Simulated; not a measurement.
The calculation used an electronic-structure code, DFT PBE, scalar-relativistic, plane waves, PAW. Settings: cutoff 420 eV, Γ-centred meshes spaced at most about 0.3 Å⁻¹, and about 0.25 Å⁻¹ or finer for metals (2π included), Gaussian smearing. Spin is collinear in cells that carry moments; the others ran without spin or lost their moments.

Each guess is relaxed in cell and atoms at zero pressure, on a coarse mesh first where it starts far from rest and then on a converged one. The steps can't lower the symmetry of the start, but it can rise. Energies are static (0 K, no zero-point motion).

Two unrelaxed guesses for TiIn₅:

A.

Space group I4/mmm (No. 139). a = 6.797 Å, b = 6.797 Å, c = 6.788 Å, α = 90.00°, β = 90.00°, γ = 90.00°
```csv
atom,site,symmetry,x,y,z
Ti,2a,4/mmm,0.0000,0.0000,0.0000
In,8h,m.2m,0.2793,0.2793,0.5000
In,2b,4/mmm,0.0000,0.0000,0.5000
```

B.

Space group P6/mmm (No. 191). a = 5.953 Å, b = 5.953 Å, c = 4.735 Å, α = 90.00°, β = 90.00°, γ = 120.00°
| atom | site | symmetry | x | y | z |
| --- | --- | --- | --- | --- | --- |
| Ti | 1a | 6/mmm | 0.0000 | 0.0000 | 0.0000 |
| In | 3g | mmm | 0.0000 | 0.5000 | 0.5000 |
| In | 2c | -6m2 | 0.3333 | 0.6667 | 0.0000 |

Question: Where do they end, and which end is lower?

Answer: A ends lower, by 84 meV/atom. A: I4/mmm at 26.1 Å³/atom → I4/mmm at 32.2 Å³/atom; B: P6/mmm at 24.2 Å³/atom → P6/mmm at 27.9 Å³/atom. Counting all near atoms (those within 1.25 times the shortest distance at each site; a plus sign parts nearer from farther groups; a slash parts the counts of unlike sites), the end of A has Ti 4+2, In 4/6 and the end of B has Ti 6+12, In 4+4/12. End of A. Conventional cell: a = 7.961 Å, c = 6.092 Å. Ti is surrounded by 4 In at 2.76 Å and 2 In at 3.05 Å; around In on a site of symmetry m2m lie 1 Ti at 2.76 Å, 1 In at 2.87 Å and 2 In at 3.05 Å; In on a site of symmetry 4/mmm is surrounded by 4 In at 2.87 Å and 2 Ti at 3.05 Å. End of B. Conventional cell: a = 5.789 Å, c = 5.763 Å. Ti has 6 In at 3.34 Å; In on a site of symmetry mmm is surrounded by 4 In at 2.89 Å and 4 In at 3.33 Å; In on a site of symmetry -6m2 is surrounded by 9 In at 3.33–3.34 Å and 3 Ti at 3.34 Å.

Ends held by symmetry can be saddle points. Neither end is the lowest form computed: that has space group P-62m (No. 189) and lies 205 meV/atom below the better end. Even the lowest of the cells shown lies +0.34 eV/atom against the elements. Another magnetic order may lie lower. Some structure types and database cells were kept out of the candidates from the start, so a known form may be missing.
